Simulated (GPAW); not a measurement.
# CuO (P6_3/mmc) in GPAW: further runs, part 2 of 2

GPAW 26.7.0.

## (6) Single point, PBEsol

File run.py:

```python
from ase import Atoms
from ase.dft.bandgap import bandgap
from ase.io import write
from ase.units import GPa
from gpaw import GPAW, PW, setup_paths

setup_paths.insert(0, '.')

atoms = Atoms(['Cu', 'Cu', 'O', 'O'],
              cell=[[3.1795331014, 0.0, 0.0],
                    [-1.5897665507, 2.753556438, 0.0],
                    [0.0, 0.0, 4.43149073]],
              scaled_positions=[[0.0, 0.0, 0.0],
                                [0.0, 0.0, 0.5],
                                [0.3333333333, 0.6666666667, 0.25],
                                [0.6666666667, 0.3333333333, 0.75]],
              pbc=True)

calc = GPAW(mode=PW(800),
            xc='PBEsol',
            kpts={'size': (8, 8, 5), 'gamma': True},
            occupations={'name': 'fermi-dirac', 'width': 0.05},
            nbands=33,
            convergence={'density': 1e-05, 'energy': 1e-05},
            maxiter=150,
            txt='gpaw.txt')
atoms.calc = calc
energy = atoms.get_potential_energy()
forces = atoms.get_forces()
stress = atoms.get_stress()
calc.write('gs.gpw')
write('result.traj', atoms)
print(f'Energy: {energy:.6f} eV')
print('Forces (eV/A):')
print(forces.round(4))
print('Stress (GPa):', (stress / GPa).round(3))
print('Fermi level:', round(calc.get_fermi_level(), 4), 'eV')
print(f'Gap: {bandgap(calc)[0]:.4f} eV, direct: {bandgap(calc, direct=True)[0]:.4f} eV')
```

Potentials or basis: PAW data sets generated in the run's folder for this functional, pw.

Launch:

```console
> gpaw-setup -f PBEsol Cu O
> OMP_NUM_THREADS=1 python run.py
```

gpaw.txt:

```text
__  _  _
 | _ |_)|_||  |
 |__||  | ||/\| - 26.7.0

Input parameters:
  mode=PW(ecut=800.0),
  convergence={'density': 1e-05, 'energy': 1e-05},
  kpts=MonkhorstPack(size=(8, 8, 5), gamma=True),
  maxiter=150,
  nbands=33,
  occupations=Occupations(name='fermi-dirac', width=0.05),
  xc=XC(name='PBEsol')

Diagonalizing LCAO Hamiltonian
Converting LCAO to pw mode

            O

       Cu
         O

       Cu

Atoms  # Å, Bohr magnetons
|   | symbol |         x |        y |        z |    initial magnetic moments |
|---|--------|-----------|----------|----------|-----------------------------|
| 0 |     Cu |  0.000000 | 0.000000 | 0.000000 | ( 0.0000,  0.0000,  0.0000) |
| 1 |     Cu |  0.000000 | 0.000000 | 2.215745 | ( 0.0000,  0.0000,  0.0000) |
| 2 |      O | -0.000000 | 1.835704 | 1.107873 | ( 0.0000,  0.0000,  0.0000) |
| 3 |      O |  1.589767 | 0.917852 | 3.323618 | ( 0.0000,  0.0000,  0.0000) |

Unit cell  # Å
| periodic |         x |        y |        z |  lengths |     angles |
|----------|-----------|----------|----------|----------|------------|
|      yes |  3.179533 | 0.000000 | 0.000000 | 3.179533 |  90.000000 |
|      yes | -1.589767 | 2.753556 | 0.000000 | 3.179533 |  90.000000 |
|      yes |  0.000000 | 0.000000 | 4.431491 | 4.431491 | 120.000000 |

Number of symmetries: 12
Symmetry operations  # r_c * U_cc + t_c -> r_c
|    | kind |            matrix            |
|----|------|------------------------------|
|  0 |  σ   |  1, 1, 0,  0,-1, 0,  0, 0, 1 |
|  1 |  S6  |  1, 1, 0, -1, 0, 0,  0, 0,-1 |
|  2 |  E   |  1, 0, 0,  0, 1, 0,  0, 0, 1 |
|  3 |  C2  |  1, 0, 0, -1,-1, 0,  0, 0,-1 |
|  4 |  C2  |  0, 1, 0,  1, 0, 0,  0, 0,-1 |
|  5 |  C3  |  0, 1, 0, -1,-1, 0,  0, 0, 1 |
|  6 |  S6  |  0,-1, 0,  1, 1, 0,  0, 0,-1 |
|  7 |  σ   |  0,-1, 0, -1, 0, 0,  0, 0, 1 |
|  8 |  σ   | -1, 0, 0,  1, 1, 0,  0, 0, 1 |
|  9 |  i   | -1, 0, 0,  0,-1, 0,  0, 0,-1 |
| 10 |  C3  | -1,-1, 0,  1, 0, 0,  0, 0, 1 |
| 11 |  C2  | -1,-1, 0,  0, 1, 0,  0, 0,-1 |

BZ-sampling:
  Number of BZ points: 320
  Number of IBZ points: 40

  Monkhorst-Pack size: [8, 8, 5]
  Monkhorst-Pack shift: [0.0625, 0.0625, 0.0]

K-points  # in reciprocal-cell coordinates
|     |                                coordinates |     weight |
|-----|--------------------------------------------|------------|
|   0 | (  0.00000000,   0.00000000,   0.00000000) | 0.00312500 |
|   1 | (  0.00000000,   0.00000000,   0.20000000) | 0.00625000 |
|   2 | (  0.00000000,   0.00000000,   0.40000000) | 0.00625000 |
|   3 | (  0.12500000,   0.00000000,  -0.40000000) | 0.01875000 |
|   4 | (  0.12500000,   0.00000000,  -0.20000000) | 0.01875000 |
|   5 | (  0.12500000,   0.00000000,   0.00000000) | 0.01875000 |
[... 62 lines left out ...]
    compensation charges:
      type: gauss
      rc: 0.21  # [Å]
      lmax: 2
    cutoffs:
      filter: 1.17  # [Å]
      core: 0.83  # [Å]
    projectors
    | kind |    occ | energy [eV] | rcut [Å] |
    |------|--------|-------------|----------|
    |   2s |  2.000 |     -23.808 |    0.688 |
    |   2p |  4.000 |      -8.972 |    0.598 |
    |    s |        |       3.404 |    0.688 |
    |    p |        |      18.239 |    0.598 |
    |    d |        |       0.000 |    0.619 |

    Using partial waves for O as LCAO basis

Reference energy: -94036.894853  # eV

eigensolver:
  PPCG
  Converge bands: occupied
  niter=2

density mixing:
  MSR1-Mixer
  Pratt-step length: 0.05
  Maximum mixing coefficient: 0.75
  Old densities: 10
  SVD Regularization: 0.005
  Good broyden scale: 1.0
  Trust region scale: 1.0
  Backstep threshold: 4.0
  History deletion threshold: 6.0
  Fourier metric: weight=20.0, sigma=0.015

occupation numbers:
  Fermi-Dirac:
    width: 0.0500  # eV

poisson solver:
  ecut: 6400.0  # eV

xc functional:
  name: PBEsol with 2 nearest neighbor stencil

convergence criteria:
[... 6 lines left out ...]
|iter     | |      energy | eigst |  dens |
|---------|-|-------------|-------|-------|
|iter:   1| |  -25.599255 | +0.10 |       |
|iter:   2| |  -23.259470 | -1.87 | -0.90 |
|iter:   3| |  -20.307822 | -1.29 | -1.00 |
|iter:   4| |  -20.234089 | -3.11 | -1.59 |
|iter:   5| |  -20.324987 | -2.84 | -1.76 |
|iter:   6| |  -20.198951 | -3.10 | -1.73 |
|iter:   7| |  -20.195962 | -4.35 | -2.45 |
|iter:   8| |  -20.195852 | -5.78 | -2.87 |
|iter:   9| |  -20.195858c| -5.92 | -3.27 |
|iter:  10| |  -20.195863c| -7.13 | -3.83 |
|iter:  11| |  -20.195863c| -8.17c| -4.46 |
|iter:  12| |  -20.195863c| -8.37c| -5.16c|

Converged in 12 steps
Energy contributions relative to reference atoms: (reference = -94036.894853)

Energy contributions:
  Kinetic:          -1.091265
  Coulomb:          -3.872573
  Zero:              0.609186
  External:          0.000000
  Xc:              -15.824655
  Entropy:          -0.033112
  Spinorbit:         0.000000
  ----------------------------
  Free energy:     -20.212419
  Extrapolated:    -20.195863

dipole moment: (-6.875465, -11.908655, -9.582716)  # |e|*Ang

Fermi level: 6.436
Eigenvalues  # (at kpt = [0.000, 0.000, 0.000])
| band index |      eig [eV] | occ [0-2] |
|------------|---------------|-----------|
|          0 |       -12.742 |     2.000 |
|        ... |               |           |
|          8 |         3.908 |     2.000 |
|          9 |         3.908 |     2.000 |
|         10 |         4.183 |     2.000 |
|         11 |         4.183 |     2.000 |
|         12 |         4.832 |     2.000 |
|         13 |         4.957 |     2.000 |
[... 8 lines left out ...]
|         22 |        18.526 |     0.000 |
|         23 |        23.896 |     0.000 |
|        ... |               |           |
|         32 |        31.169 |     0.000 |

No gap
No difference between direct/indirect transitions

Forces  # eV/Ang
|        x |       y |        z |
|----------|---------|----------|
|  0.00000 | 0.00000 |  0.00000 |  # Cu   0
| -0.00000 | 0.00000 |  0.00000 |  # Cu   1
|  0.00000 | 0.00000 | -0.00002 |  # O    2
| -0.00000 | 0.00000 |  0.00002 |  # O    3

Stress tensor  # eV/Ang^3
|         x |         y |         z |
|-----------|-----------|-----------|
|  0.101728 | -0.000000 |  0.000000 |
| -0.000000 |  0.101728 | -0.000000 |
|  0.000000 | -0.000000 | -0.186026 |

# Writing to gs.gpw (mode='')
```

What came out:

```yaml
Free_energy: -20.2124 eV
Pressure: -0.9 GPa
Band_gap_on_the_k_mesh: none (metal or under the smearing width)
```

Stress tensor (GPa, compression positive):
```
-16.30   0.00   0.00
  0.00 -16.30   0.00
  0.00   0.00  29.80
```

Levels at points of the mesh, in eV from the Fermi level:
| k point | band 14 | band 15 | band 16 | band 17 | band 18 | band 19 | band 20 | band 21 |
| --- | --- | --- | --- | --- | --- | --- | --- | --- |
| (0.00, 0.00, 0.00) | -1.48 | -1.48 | -0.13 | 0.58 | 0.58 | 1.33 | 4.90 | 11.30 |
| (0.50, 0.50, 0.00) | -1.68 | -1.50 | -1.24 | 0.34 | 0.47 | 6.51 | 6.70 | 9.61 |

Caveat: with this Cu data set, volumes or pressures lay over 1.5 % or 2 GPa off other programs in two to four cells of ten; the run has no spin polarisation; semilocal functionals often make such compounds metallic where correlation or magnetic order opens a gap, which also shifts bond lengths.

## (7) Overview

| level | potentials or basis | older calculator (legacy_gpaw) | gap on the mesh (eV) | pressure (GPa) |
| --- | --- | --- | --- | --- |
| LDA | the program's PAW data sets (release 1.2.1) made for this functional, pw | - | none | -8.9 |
| PBE | GPAW PAW data sets (gpaw-data 1.2.1), pw | - | none | 7.6 |
| vdW-DF-cx | GPAW PAW data sets (gpaw-data 1.2.1), pw | - | none | - |
| optB88-vdW | GPAW PAW data sets (gpaw-data 1.2.1), pw | yes | none | - |
| PBEsol | PAW data sets generated in the run's folder for this functional, pw | - | none | -0.9 |

Alike in all rows: task single point; no spin polarisation; cell as given; k mesh 8 × 8 × 5; cutoff (eV) 800; smearing fermi-dirac 0.05 eV.

Caveats: the run has no spin polarisation; semilocal functionals often make such compounds metallic where correlation or magnetic order opens a gap, which also shifts bond lengths; with this Cu data set, volumes or pressures lay over 1.5 % or 2 GPa off other programs in two to four cells of ten (some runs); the PAW data sets were made with another functional, which shifts forces and pressure a little (some runs).

Total energies depend on the potentials used, so only differences within one code and one set of settings carry meaning.
